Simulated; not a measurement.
## Forms of ZrTa2N4: one energy to predict

All numbers below come from DFT PBE, scalar-relativistic, plane waves, PAW. All cells share a 420 eV cutoff and Γ-centred k meshes spaced about 0.3 Å⁻¹ or finer (0.25 for metals, 2π included). No spin polarisation.

All energies are static (0 K, no zero-point motion). Rows are sorted by volume; energies count from the lowest form computed. Coordination counts N atoms around Ta and Zr (those within 1.25 times the shortest such distance or 1.15 times the sum of covalent radii, 1.27 where that leaves under three; a plus sign parts nearer from farther groups).

```
row                form    source  atoms  coordination  V (Å³/atom)  gap on mesh (eV)  ΔE (meV/atom)
  1                Pmma  invented     14    Zr 6, Ta 6         12.3                 0             53
  2                P2/m  invented      7    Zr 6, Ta 6         12.3                 0              0
  3                C2/m  invented      7  Zr 6, Ta 3+3         12.5                 0             74
  4                  Pm  invented      7    Zr 6, Ta 6         12.5                 0              ?
  5  spinel type, Fd-3m  invented     14    Zr 4, Ta 6         12.6                 0             69
```

The cell of row 4:

```cif
data_structure
_symmetry_space_group_name_H-M 'Pm'
_symmetry_Int_Tables_number 6
_cell_length_a 5.3316
_cell_length_b 3.0944
_cell_length_c 5.6700
_cell_angle_alpha 90.000
_cell_angle_beta 110.390
_cell_angle_gamma 90.000
_cell_volume 87.68
loop_
_atom_site_label
_atom_site_type_symbol
_atom_site_symmetry_multiplicity
_atom_site_Wyckoff_symbol
_atom_site_fract_x
_atom_site_fract_y
_atom_site_fract_z
_atom_site_occupancy
Zr1 Zr 1 b 0.68536 0.50000 0.51580 1
Ta1 Ta 1 a 0.01699 0.00000 0.04948 1
Ta2 Ta 1 b 0.47598 0.50000 0.95480 1
N1 N 1 a 0.43456 0.00000 0.21713 1
N2 N 1 b 0.89239 0.50000 0.22004 1
N3 N 1 a 0.59188 0.00000 0.75644 1
N4 N 1 b 0.07284 0.50000 0.79631 1
```

**Question.** Estimate the missing energy, and say where the row ranks.

**Answer.** 28 meV/atom, which puts it above row 2 and below row 1. Counting N atoms around Ta and Zr, row 4 and the lowest form (row 2) both have Zr 6, Ta 6.

An observed structure of this formula, if there is one, may be missing.

For metals, differences of a few meV/atom aren't resolved. Spin–orbit coupling, which can matter for Ta, is left out. Cells relaxed within their symmetry can be saddle points. Some types were kept out of the candidates beforehand, so the set may lack a known form.

Wall time of the runs, where recorded: PBE cell relaxation (10 runs, 7 to 14 atoms), 7.7 s to 4 min each on one thread; PBE phonon run, 3.2 min on 3 threads. They ran on AMD EPYC 9R45 (Zen 5). Launch command of the longest: `dft run input.yaml --threads 1 --pin off --max-ram 2560MiB --backend cpu --events-out ev --progress --plain --runs-dir out`. The times give a sense of scale, and aren't a controlled comparison. The hosts were shared with other jobs. The program was a development build.
